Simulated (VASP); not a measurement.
Ti2C, 12 atoms in the cell. Symmetry: Fd-3m, No. 227, cubic system. Conventional cell: a = 8.638 Å, b = 8.638 Å, c = 8.638 Å, α = 90.00°, β = 90.00°, γ = 90.00°. Ti (site symmetry 3m) has 3 C at 2.11 Å as nearest neighbours. Around C (site symmetry -3m) lie 6 Ti at 2.11 Å. The cell was built by a generator and needn't be a form met in nature.

```yaml
Program: VASP 6.6.1
Task: relaxation of cell and atoms
Functional: PBE
Potentials_or_basis: VASP PAW PBE potentials, release 64 (Ti_sv, C)
Cutoff: 520 eV
k_mesh: 6 × 6 × 6
Occupations: gaussian, width 0.1 eV
Spin: no spin polarisation
Further_INCAR_settings: ALGO = Normal; EDIFF = 1e-06; IBRION = 2; EDIFFG = -0.01; NSW = 90; ISIF = 3
```

Potentials or basis: VASP PAW PBE potentials, release 64 (Ti_sv, C).

The run is started by

```bash
$ cat potpaw_PBE.64/Ti_sv/POTCAR potpaw_PBE.64/C/POTCAR > POTCAR
$ mpirun -np 4 vasp_std > vasp.out
```

Hardware: 4 MPI ranks on AMD EPYC 9R45 96-Core Processor (Zen 5), with other jobs on the host.

Problem. How long does it take, and how much memory?

Solution. Wall time 86 s on 4 MPI ranks on AMD EPYC 9R45 96-Core Processor (Zen 5) (shared host), peak memory 0.38 GiB a rank. Counts: scf iterations 27, k points 16, ion steps 3.
